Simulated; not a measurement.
The calculation used DFT PBE, scalar-relativistic, plane waves, PAW. Settings: cutoff 420 eV, Γ-centred meshes spaced at most about 0.3 Å⁻¹, and about 0.25 Å⁻¹ or finer for metals (2π included), Gaussian smearing. No spin polarisation in the final relaxations.

All energies are static (0 K, no zero-point motion). All come from trial cells, and lower structures may exist.

**Question.** Which of these relaxed structures of Si2I is the lowest in energy?
A.

```cif
data_structure
_symmetry_space_group_name_H-M 'P-62m'
_symmetry_Int_Tables_number 189
_cell_length_a 6.7872
_cell_length_b 6.7872
_cell_length_c 3.6714
_cell_angle_alpha 90.000
_cell_angle_beta 90.000
_cell_angle_gamma 120.000
_cell_volume 146.47
loop_
_atom_site_label
_atom_site_type_symbol
_atom_site_symmetry_multiplicity
_atom_site_Wyckoff_symbol
_atom_site_fract_x
_atom_site_fract_y
_atom_site_fract_z
_atom_site_occupancy
Si1 Si 3 f 0.00000 0.74929 0.00000 1
Si2 Si 1 b 0.00000 0.00000 0.50000 1
I1 I 2 d 0.66667 0.33333 0.50000 1
```

B.

```cif
data_structure
_symmetry_space_group_name_H-M 'P6/mmm'
_symmetry_Int_Tables_number 191
_cell_length_a 4.0363
_cell_length_b 4.0363
_cell_length_c 5.2427
_cell_angle_alpha 90.000
_cell_angle_beta 90.000
_cell_angle_gamma 120.000
_cell_volume 73.97
loop_
_atom_site_label
_atom_site_type_symbol
_atom_site_symmetry_multiplicity
_atom_site_Wyckoff_symbol
_atom_site_fract_x
_atom_site_fract_y
_atom_site_fract_z
_atom_site_occupancy
Si1 Si 2 d 0.33333 0.66667 0.50000 1
I1 I 1 a 0.00000 0.00000 0.00000 1
```

C.

```cif
data_structure
_symmetry_space_group_name_H-M 'P-3m1'
_symmetry_Int_Tables_number 164
_cell_length_a 3.9350
_cell_length_b 3.9350
_cell_length_c 5.3320
_cell_angle_alpha 90.000
_cell_angle_beta 90.000
_cell_angle_gamma 120.000
_cell_volume 71.50
loop_
_atom_site_label
_atom_site_type_symbol
_atom_site_symmetry_multiplicity
_atom_site_Wyckoff_symbol
_atom_site_fract_x
_atom_site_fract_y
_atom_site_fract_z
_atom_site_occupancy
Si1 Si 2 d 0.33333 0.66667 0.43099 1
I1 I 1 a 0.00000 0.00000 0.00000 1
```

D.

```cif
data_structure
_symmetry_space_group_name_H-M 'P4/nmm:1'
_symmetry_Int_Tables_number 129
_cell_length_a 3.6232
_cell_length_b 3.6232
_cell_length_c 11.6872
_cell_angle_alpha 90.000
_cell_angle_beta 90.000
_cell_angle_gamma 90.000
_cell_volume 153.42
loop_
_atom_site_label
_atom_site_type_symbol
_atom_site_symmetry_multiplicity
_atom_site_Wyckoff_symbol
_atom_site_fract_x
_atom_site_fract_y
_atom_site_fract_z
_atom_site_occupancy
Si1 Si 2 c 0.50000 0.00000 0.90883 1
Si2 Si 2 c 0.50000 0.00000 0.12209 1
I1 I 2 c 0.50000 0.00000 0.34117 1
```

**Answer.** D. It has space group P4/nmm (No. 129); the next, C, with space group P-3m1 (No. 164), lies 42 meV/atom higher. Counting I atoms around Si (those within 1.25 times the shortest such distance or 1.15 times the sum of covalent radii, 1.27 where that leaves under three; a plus sign parts nearer from farther groups; the shortest distance is added where it exceeds 1.18 times the sum of covalent radii; a slash parts the counts of unlike sites), the lowest has Si 1/4 from 3.9 Å and the next has Si 3+3 from 3.2 Å. The lowest and the next both hold Si–Si nets. Even the lowest lies +0.31 eV/atom against the elements.

Weakly bound directions are ill-defined at this level, which has no dispersion term (P4/nmm, P6/mmm), and this can change margins and order among such cells. Spin–orbit coupling, which can matter for I, is left out. In P-3m1, P6/mmm an odd number of electrons in the primitive cell allows no gap without spin; a larger cell or a magnetic state could open one. A magnetic state wasn't ruled out in cells without spin, among them P-3m1, P6/mmm, P-62m. Cells relaxed within their symmetry can be saddle points. Some candidate types were left out of the draw beforehand, so a known form may be missing.

Timing: 4 of the runs behind this (PBE cell relaxation; inputs of 3 to 6 atoms) took 19 to 50 s of wall time each, on one thread of Intel Xeon 6975P-C (Granite Rapids). Launch command: `dft run input.yaml --threads 1 --pin off --max-ram 2560MiB --backend cpu --events-out ev --progress --plain --runs-dir out`. The hosts were shared, so the times are rough. The program was a development build.
